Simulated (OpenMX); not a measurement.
NbC:

```
Nb C
1.0
     2.79005    0.00000    0.00000
     0.00000    2.79005    0.00000
     0.00000    0.00000    2.79005
Nb C
1 1
Direct
  0.00000 0.00000 0.00000
  0.50000 0.50000 0.50000
```

The cell was built by a generator and needn't be a form met in nature.

Base run:

* Program: OpenMX 3.8.5
* Functional: PBE
* Dispersion: D3
* Potentials or basis: OpenMX 2013 PBE set, Nb7.0-s3p2d2, C6.0-s2p2d1, grid cutoff 400 Ry
* k mesh: 7 × 7 × 7
* Occupations: fermi-dirac, width 0.05 eV
* Spin: no spin polarisation

Its results: band gap on the k mesh none (metal or under the smearing width); pressure -0.6 GPa.

**Question.** The run is repeated on the same cell with these changes: dispersion from D3 to D3(BJ). What comes out?

**Answer.** Band gap on the k mesh none (metal or under the smearing width); pressure -3.6 GPa.

Caveats: the basis of atomic orbitals isn't converged, which shifts pressures, moduli and gaps; pairwise dispersion overbinds metals, which lowers pressure and volume.

Wall time of the runs with 2 atoms in the input: PBE+D3 single point, 83 s; PBE+D3(BJ) single point, 83 s. They ran on one thread of Arm Neoverse V2. Each time covers all that its run computed. The hosts were shared, so the times are rough.
